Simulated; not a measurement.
Elements on the sites of an ideal zinc blende lattice, at a guessed lattice constant:

```yaml
crystal:
  lattice:
    - [2.35559, 2.35559, 4.71118]
    - [-2.35559, -2.35559, 4.71118]
    - [7.06677, -4.71118, 2.35559]
  atoms:
    - { symbol: N, position: [0.57500, 0.87500, 0.60000] }
    - { symbol: N, position: [0.47500, 0.37500, 0.80000] }
    - { symbol: N, position: [0.97500, 0.87500, 0.80000] }
    - { symbol: N, position: [0.37500, 0.87500, 0.00000] }
    - { symbol: N, position: [0.77500, 0.87500, 0.20000] }
    - { symbol: N, position: [0.67500, 0.37500, 0.40000] }
    - { symbol: N, position: [0.17500, 0.87500, 0.40000] }
    - { symbol: N, position: [0.07500, 0.37500, 0.60000] }
    - { symbol: N, position: [0.87500, 0.37500, 0.00000] }
    - { symbol: N, position: [0.27500, 0.37500, 0.20000] }
    - { symbol: Al, position: [0.20000, 0.00000, 0.60000] }
    - { symbol: Al, position: [0.60000, 0.00000, 0.80000] }
    - { symbol: Al, position: [0.30000, 0.50000, 0.40000] }
    - { symbol: Al, position: [0.80000, 0.00000, 0.40000] }
    - { symbol: Al, position: [0.70000, 0.50000, 0.60000] }
    - { symbol: Tl, position: [0.10000, 0.50000, 0.80000] }
    - { symbol: Tl, position: [0.00000, 0.00000, 0.00000] }
    - { symbol: Tl, position: [0.40000, 0.00000, 0.20000] }
    - { symbol: Tl, position: [0.50000, 0.50000, 0.00000] }
    - { symbol: Tl, position: [0.90000, 0.50000, 0.20000] }
```

Cell and atoms were relaxed without symmetry on coarser meshes and computed once more. Computed with DFT PBE, scalar-relativistic, plane waves, PAW.

Plane waves to 420 eV, a k mesh through Γ of 6×6×4 on the computed 20-atom cell and Gaussian smearing (0.10 eV); no spin polarisation.

The relaxation ran on 3×3×2 (shifted) and then 4×4×3 k points with a smearing of 0.1 eV, from sites shaken by 0.02 Å.

Question: What does the relaxation give?

Answer: A volume of 13.88 Å³/atom and no gap on the mesh. It lies 0.09 eV/atom below the elements' standard states (static lattices, no corrections for gases). The atoms leave their sites by 0.26 Å (root mean square) and 0.39 Å at most, and the cell stretches by up to 2.3 % at fixed volume.

```
N Al Tl
1.0
     2.37862    2.38298    4.74231
    -2.38261   -2.37863    4.74213
     7.33602   -4.95569    2.36594
N Al Tl
10 5 5
Direct
  0.56613 0.86542 0.60040
  0.52396 0.34800 0.76759
  0.96566 0.90774 0.76723
  0.41820 0.90351 0.96923
  0.78297 0.90238 0.23467
  0.63255 0.35766 0.43715
  0.14379 0.85415 0.43088
  0.06781 0.35269 0.56735
  0.89401 0.39447 0.00179
  0.28901 0.40098 0.22454
  0.20029 0.99915 0.59173
  0.61248 0.00101 0.77792
  0.29073 0.49799 0.41383
  0.78588 0.99925 0.42535
  0.70159 0.49609 0.59419
  0.11114 0.49830 0.77551
  0.99827 0.99280 0.99484
  0.38807 0.99482 0.21206
  0.49805 0.49665 0.99045
  0.88266 0.49717 0.22886
```

Spin-orbit coupling is left out, which matters for the bands of heavy elements.

Cost: 2 runs of about 2.3 core-minutes in all (earlier runs that led there not counted), on AMD EPYC 9R45 (Zen 5) (shared hosts).